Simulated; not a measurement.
The calculation used DFT PBE, scalar-relativistic, plane waves, PAW. Cutoff 420 eV, Γ-centred meshes of about 0.25 Å⁻¹ or finer for metals and 0.3 Å⁻¹ for insulators (2π included), Gaussian smearing. No spin polarisation.

Relaxed structures of AlN2F, with energies over the first row. Coordination counts F or N atoms around Al (for each partner element, those within 1.25 times its shortest distance or 1.15 times the sum of covalent radii, where it is the nearest in units of that sum or under 1.3).

```
#  form                  sites  V (Å³/atom)  coordination  ΔE (meV/atom)
1  Imma      Al 4a; N 8g; F 4e         10.1          Al 6              0
2    Cc  Al 4a; N 4a, 4a; F 4a         11.5          Al 6            335
```

A further structure, relaxed alike:

```
CELL_PARAMETERS angstrom
3.09492 0.00000 0.00000
0.00000 3.75929 0.00000
0.00000 0.00000 3.80578
ATOMIC_POSITIONS crystal
Al 0.00000 0.00000 0.00000
N 0.50000 0.00000 0.66360
N 0.50000 0.00000 0.33640
F 0.00000 0.50000 0.00000
```

Q: Place it among the others.

A: It falls between rows 1 and 2, 50 meV/atom above row 1, with space group Pmmm (No. 47) and 11.1 Å³/atom. Counting F or N atoms around Al, this cell and row 1 both have Al 6. This cell and row 1 both hold N–N pairs. Around Al lie 2 F at 1.88 Å and 4 N at 2.01 Å; N is surrounded by 1 N at 1.25 Å and 2 Al at 2.01 Å; F is surrounded by 2 Al at 1.88 Å.

Trial moments fell under 0.15 μB along the way in Imma and Pmmm; another start might hold them. With atoms moved at random, row 1 and the further cell came back. Row 2 had no clear such test and can be a saddle point.

Wall times, where recorded: PBE single point (4 runs, 4 to 8 atoms), 7.1 to 28 s each on one thread; PBE cell relaxation (3 runs, 4 to 8 atoms), 53 s to 6 min each on one thread; PBE phonon run, 11 min on 3 threads. They ran on Arm Neoverse V2. Launch command of the longest: `dft run input.yaml --threads 3 --pin off --max-ram 7680MiB --backend cpu --events-out ev --progress --plain --runs-dir out`. Each time covers all that its run computed. The hosts were shared with other jobs. The program was a development build.
